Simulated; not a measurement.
**How an unstable BeRe structure lowers its energy**

Method: DFT PBE, scalar-relativistic, plane waves, PAW. Settings: cutoff 420 eV, Γ-centred meshes no coarser than 0.19 Å⁻¹ for metals and 0.3 Å⁻¹ for insulators (2π included), Gaussian smearing.

The start was the zinc blende type (F-43m, No. 216), relaxed within its symmetry. A cell of 8 atoms (4 times the primitive one) was then disturbed at random, relaxed without symmetry and relaxed once more on a fine mesh. The k mesh leaves about 4 meV/atom of noise in metals. Spin–orbit coupling is left out.

Before:

```cif
data_structure
_symmetry_space_group_name_H-M 'F-43m'
_symmetry_Int_Tables_number 216
_cell_length_a 4.9414
_cell_length_b 4.9414
_cell_length_c 4.9414
_cell_angle_alpha 90.000
_cell_angle_beta 90.000
_cell_angle_gamma 90.000
_cell_volume 120.65
loop_
_atom_site_label
_atom_site_type_symbol
_atom_site_symmetry_multiplicity
_atom_site_Wyckoff_symbol
_atom_site_fract_x
_atom_site_fract_y
_atom_site_fract_z
_atom_site_occupancy
Be1 Be 4 a 0.00000 0.00000 0.00000 1
Re1 Re 4 c 0.25000 0.25000 0.25000 1
```

After:

```
Be Re
1.0
     5.41506   -1.56118    0.00000
     5.41506    1.56118    0.00000
    -1.64222    0.00000    5.38910
Be Re
4 4
Cartesian
  0.9544 0.0000 0.0557
  3.1432 0.0000 2.4216
  1.1225 0.0000 4.5642
  0.9955 0.0000 2.3000
  7.9465 0.0000 0.9355
  5.0181 0.0000 3.6935
  4.8347 0.0000 0.8494
  8.1473 0.0000 4.0421
```

Is this a distortion of the same structure or a reconstruction, and what lowers the energy?

A reconstruction, from F-43m (No. 216) to Cm (No. 8). Each Be has on average 6.5 Re contacts in place of 4, longer on average (2.14 → 2.40 Å); Re–Re bonds form, at 2.73 Å where the closest pair was 3.49 Å apart; Be–Be bonds form, at 2.01 Å.

What does it gain?

2024 meV/atom, with the volume going from 15.08 to 11.39 Å³/atom. Against the elements the energy goes from 2.03 to 0.00 eV/atom.

Cost: 6 of the runs behind this (inputs of 2 to 8 atoms) took 4 s to 11 min of wall time each (median 25 s), on one thread of Arm Neoverse V1 (where recorded). Among them: PBE single point (8 atoms), 9.6 s; PBE cell relaxation (3 runs, 2 to 8 atoms), 41 s to 11 min each. Launch command of the longest: `dft run input.yaml --threads 1 --pin off --max-ram 2560MiB --backend cpu --events-out ev --progress --plain --runs-dir out`. This isn't a like-for-like benchmark. Some hosts were shared, so the times are rough. The program was a development build.
